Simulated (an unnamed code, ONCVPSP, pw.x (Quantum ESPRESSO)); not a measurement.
## Si (Z = 14): does the ONCV potential hold in the solid?

silicon (Si), optimised norm-conserving Vanderbilt (ONCV), made with ONCVPSP 4.0.1.1 (patched build) (PBE, scalar-relativistic). Core [Ne], reference 3s2 3p2. Waves: 3s: rc 1.80 bohr, ncon 4, nbas 7, qcut 3.7 1/bohr, 2 projectors, debl 1.9 Ha; 3p: rc 1.75 bohr, ncon 3, nbas 6, qcut 5.4 1/bohr, 2 projectors, debl 1.6 Ha; d scattering state at 0.35 Ha: rc 1.60 bohr, ncon 4, nbas 8, qcut 5.4 1/bohr, 2 projectors, debl 2.6 Ha. Local part: polynomial inside 1.45 bohr (lpopt 3, dvloc0 6 Ha). Core correction: Teter function, fcfact 5.75, rcfact 1.35.

Atomic tests: cutoffs needed: 7.8 Ha and 30 Ha (the cutoffs (Ha) at which the residual kinetic energy of the hardest occupied pseudo-wave falls to 1 and 0.1 mHa per electron) The cutoffs count occupied waves only; projector 2 of the d channel, the hardest unoccupied one, needs 34 Ha at the loose tolerance.; ghost test: no bound ghost flagged; no localised positive-energy state flagged; largest excitation error: +47 meV (all-electron minus pseudo) for 3s1 3p0, out of 4 test configurations.

Crystal test: diamond Si in pw.x 7.5, no spin, 8³ k-points, Fermi–Dirac smearing 0.01 Ry, cutoffs 70/280 Ry. The reference is all-electron LAPW (unnamed code) with the same functional, mesh and smearing; V0 and B0 come from Birch–Murnaghan fits to the pressures at five volumes. Errors are pseudo minus all-electron; Δ is the rms difference of the E(V) curves that follow from these fits, minima aligned, over ±6 % about the mean V0. Mesh and smearing are coarse, so the numbers serve the comparison and aren't converged zero-temperature values; the lattice is a test structure that the element need not adopt.

All-electron: a0 = 5.469 Å (V0 = 20.45 Å³/atom), B0 = 88.5 GPa.

How far does the potential miss the all-electron equation of state?

mean pressure error (GPa): -0.35; a0 (Å): 5.462; a0 error (%): -0.13; B0 error (%): +0.8; Δ (meV/atom): 1.6.

| V (Å³/atom) | P all-electron (GPa) | P pseudo (GPa) |
| --- | --- | --- |
| 19.440 | 5.01 | 4.61 |
| 19.951 | 2.31 | 1.94 |
| 20.463 | -0.05 | -0.40 |
| 20.975 | -2.12 | -2.45 |
| 21.486 | -3.93 | -4.24 |

At the middle volume, how do free energy and pressure move when the wave cutoff is lowered (ecutrho kept at four times it)?

```json
{"cutoff (Ry)": "32", "shift of F (meV/atom)": "+13.1", "shift of P (GPa)": "-0.06"}
{"cutoff (Ry)": "42", "shift of F (meV/atom)": "+11.1", "shift of P (GPa)": "+0.06"}
{"cutoff (Ry)": "56", "shift of F (meV/atom)": "+5.4", "shift of P (GPa)": "-0.10"}
```

Input at the middle volume:

```
&control
  calculation='scf', prefix='x', pseudo_dir='./', outdir='./tmp', tstress=.true., disk_io='none'
/
&system
  ibrav=0, nat=2, ntyp=1, ecutwfc=70, ecutrho=280, nbnd=11,
  occupations='smearing', smearing='fd', degauss=0.01
/
&electrons
  conv_thr=1e-09, mixing_beta=0.4, electron_maxstep=70
/
ATOMIC_SPECIES
Si 1.0 Si.UPF
CELL_PARAMETERS angstrom
  0.00000000 2.73520428 2.73520428
  2.73520428 0.00000000 2.73520428
  2.73520428 2.73520428 0.00000000
ATOMIC_POSITIONS crystal
Si 0.0000 0.0000 0.0000
Si 0.2500 0.2500 0.2500
K_POINTS automatic
8 8 8 0 0 0
```

```bash
pw.x < Si.scf.in > Si.scf.out
```

Lines of the output:

```
Message from routine setup:
     using ibrav=0 with symmetry is DISCOURAGED, use correct ibrav instead
     lattice parameter (alat)  =       7.3098  a.u.
     unit-cell volume          =     276.1823 (a.u.)^3
     number of electrons       =         8.00
     number of Kohn-Sham states=           11
     kinetic-energy cutoff     =      70.0000  Ry
     charge density cutoff     =     280.0000  Ry
     scf convergence threshold =      1.0E-09
     Exchange-correlation= PBE
     number of k points=    29  Fermi-Dirac smearing, width (Ry)=  0.0100
     iteration #  1     ecut=    70.00 Ry     beta= 0.40
     total energy              =     -17.72832877 Ry
     estimated scf accuracy    <       0.05502457 Ry
     iteration #  2     ecut=    70.00 Ry     beta= 0.40
     total energy              =     -17.72569368 Ry
     estimated scf accuracy    <       0.01545930 Ry
     iteration #  3     ecut=    70.00 Ry     beta= 0.40
     total energy              =     -17.72638018 Ry
     estimated scf accuracy    <       0.00019354 Ry
     iteration #  4     ecut=    70.00 Ry     beta= 0.40
     c_bands:  1 eigenvalues not converged
     total energy              =     -17.72639517 Ry
     estimated scf accuracy    <       0.00000198 Ry
     iteration #  5     ecut=    70.00 Ry     beta= 0.40
     total energy              =     -17.72639597 Ry
     estimated scf accuracy    <       0.00000012 Ry
     iteration #  6     ecut=    70.00 Ry     beta= 0.40
     total energy              =     -17.72639600 Ry
     estimated scf accuracy    <          4.5E-09 Ry
     iteration #  7     ecut=    70.00 Ry     beta= 0.40
     the Fermi energy is     6.2734 ev
!    total energy              =     -17.72639600 Ry
     estimated scf accuracy    <          3.4E-10 Ry
     smearing contrib. (-TS)   =      -0.00027191 Ry
     The total energy is F=E-TS. E is the sum of the following terms:
     one-electron contribution =       4.88548961 Ry
     hartree contribution      =       1.11541736 Ry
     xc contribution           =      -7.05217699 Ry
     ewald contribution        =     -16.67485408 Ry
     convergence has been achieved in   7 iterations
          total   stress  (Ry/bohr**3)                   (kbar)     P=       -4.03
     Message from routine punch:
     Nothing written, as per user request (disk_io='none')
```

The run at the middle volume (29 k-points, 7 iterations) took about 14 s on one core of a shared host (Intel(R) Xeon(R) Platinum 8259CL CPU @ 2.50GHz, 96 threads, 755 GiB, load 32).
